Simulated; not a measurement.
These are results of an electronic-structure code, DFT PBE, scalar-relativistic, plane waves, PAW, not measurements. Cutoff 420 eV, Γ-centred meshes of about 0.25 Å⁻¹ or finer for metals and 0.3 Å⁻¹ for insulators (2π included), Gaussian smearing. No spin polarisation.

Relaxed structures of Sb2TeO5, with energies over the first row. Coordination counts O atoms around Sb and Te (those within 1.25 times the shortest such distance or 1.15 times the sum of covalent radii; a plus sign parts nearer from farther groups; a slash parts the counts of unlike sites).

```tsv
#	form	sites	V (Å³/atom)	coordination	ΔE (meV/atom)
1	Cmcm	Sb 8f; Te 4c; O 8f, 8f, 4c	21.9	Sb 4, Te 4	0
2	Fmm2	Sb 8c; Te 4a; O 4a, 8c, 8b	18.7	Sb 3, Te 1+2	145
```

A further structure, relaxed alike:

```cif
data_structure
_symmetry_space_group_name_H-M 'P1'
_symmetry_Int_Tables_number 1
_cell_length_a 4.0734
_cell_length_b 6.0674
_cell_length_c 6.4433
_cell_angle_alpha 110.595
_cell_angle_beta 107.838
_cell_angle_gamma 95.377
_cell_volume 138.23
loop_
_atom_site_label
_atom_site_type_symbol
_atom_site_symmetry_multiplicity
_atom_site_Wyckoff_symbol
_atom_site_fract_x
_atom_site_fract_y
_atom_site_fract_z
_atom_site_occupancy
Sb1 Sb 1 a 0.69103 0.42166 0.07823 1
Sb2 Sb 1 a 0.04080 0.92588 0.00666 1
Te1 Te 1 a 0.08303 0.16455 0.59069 1
O1 O 1 a 0.13275 0.28837 0.14109 1
O2 O 1 a 0.55227 0.98999 0.02769 1
O3 O 1 a 0.20912 0.93266 0.34364 1
O4 O 1 a 0.87662 0.92066 0.67218 1
O5 O 1 a 0.91436 0.57375 0.88362 1
```

Problem. Place it among the others.

Solution. It falls between rows 1 and 2, 118 meV/atom above row 1, with space group P1 (No. 1) and 17.3 Å³/atom. Counting O atoms around Sb and Te, this cell has Sb 2+2/6, Te 2 and row 1 has Sb 4, Te 4. Around Sb on its first site lie 2 O at 2.03–2.15 Å and 2 O at 2.51–2.54 Å; around Sb on its second site lie 6 O at 1.95–2.10 Å; around Te lie 2 O at 1.94–1.96 Å; around O on its first site lie 2 Sb at 2.01–2.03 Å and 1 Sb at 2.54 Å; 4 more sites not described.

Weakly bound directions are ill-defined at this level, which has no dispersion term (Cmcm, Fmm2), and this can change margins and order among such cells. These runs have no spin–orbit coupling, which can matter for Sb and Te. Cells relaxed within their symmetry can be saddle points.

Cost: 3 of the runs behind this (PBE cell relaxation; inputs of 8 to 16 atoms) took 2.6 to 15 min of wall time each, on one thread of Intel Xeon 6975P-C (Granite Rapids). Launch command: `dft run input.yaml --threads 1 --pin off --max-ram 2560MiB --backend cpu --events-out ev --progress --plain --runs-dir out`. The hosts were shared, and the program was a development build.
